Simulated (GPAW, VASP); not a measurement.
Given: the input of a run of GPAW 26.7.0 (ASE script) on CuS. Measurements of this composition are mostly on another form, of space group No. 194.

Contents of run.py:

```python
from ase import Atoms
from ase.dft.bandgap import bandgap
from ase.io import write
from ase.units import GPa
from gpaw import GPAW, PW, setup_paths

setup_paths.insert(0, '.')

atoms = Atoms(['Cu', 'S'],
              cell=[[3.4355487211, 0.0, 0.0],
                    [-1.7177743606, 2.9752724684, 0.0],
                    [0.0, 0.0, 3.35292534]],
              scaled_positions=[[0.0, 0.0, 0.0],
                                [0.6666666667, 0.3333333333, 0.5]],
              pbc=True)

calc = GPAW(mode=PW(600),
            xc='PBEsol',
            kpts={'size': (6, 6, 6), 'gamma': True},
            occupations={'name': 'methfessel-paxton', 'order': 0, 'width': 0.05},
            setups={'Cu': ':d,4.0'},
            nbands=19,
            convergence={'density': 1e-05, 'energy': 1e-05},
            maxiter=150,
            txt='gpaw.txt')
atoms.calc = calc
energy = atoms.get_potential_energy()
forces = atoms.get_forces()
stress = atoms.get_stress()
calc.write('gs.gpw')
write('result.traj', atoms)
print(f'Energy: {energy:.6f} eV')
print('Forces (eV/A):')
print(forces.round(4))
print('Stress (GPa):', (stress / GPa).round(3))
print('Fermi level:', round(calc.get_fermi_level(), 4), 'eV')
print(f'Gap: {bandgap(calc)[0]:.4f} eV, direct: {bandgap(calc, direct=True)[0]:.4f} eV')
```

Potentials or basis: PAW data sets generated in the run's folder for this functional, pw.

Command:

```bash
$ gpaw-setup -f PBEsol Cu S
$ OMP_NUM_THREADS=1 python run.py
```

**Question.** What does the same run look like in VASP 6.6.1? Potentials or basis there: PBE PAW files Cu, S, 520 eV.

**Answer.** As run (cutoffs and basis follow the program's own potentials, and thresholds, step limits or extra output files can differ):

INCAR

```
  PREC = Accurate
  ENCUT = 520
  EDIFF = 1E-6
  ISMEAR = 0
  SIGMA = 0.05
  LREAL = False
  LASPH = True
  NELM = 100
  ALGO = Normal
  ISIF = 2
  LWAVE = False
  LCHARG = False
  LMAXMIX = 4
  LDAU = True
  LDAUTYPE = 2
  LDAUL = 2 -1
  LDAUU = 4 0
  LDAUJ = 0 0
  LDAUPRINT = 1
  GGA = PS
```

File KPOINTS:

```
Automatic mesh
0
Gamma
  6 6 6
```

POSCAR

```
CuS
1.0
    3.4355487200      0.0000000000      0.0000000000
   -1.7177743600      2.9752724700      0.0000000000
    0.0000000000      0.0000000000      3.3529253400
Cu S
1 1
Direct
    0.0000000000      0.0000000000      0.0000000000
    0.6666666667      0.3333333333      0.5000000000
```

Potentials or basis: VASP PAW PBE potentials, release 64 (Cu, S).

The run is started by

```sh
$ cat potpaw_PBE.64/Cu/POTCAR potpaw_PBE.64/S/POTCAR > POTCAR
$ mpirun -np 1 vasp_std > vasp.out
```

Both were run:

|  | GPAW | VASP |
| --- | --- | --- |
| Pressure | -12.3 GPa | -13.2 GPa |

VASP's potentials were made for PBE.

The cell lies far from this level's equilibrium.

How U acts hangs on each program's projectors.

Pressure is positive in compression.

Wall times: PBEsol+U single point in GPAW, 8.2 s on one thread of Intel Xeon 6975P-C (Granite Rapids). The hosts were shared with other jobs, which can slow a run.
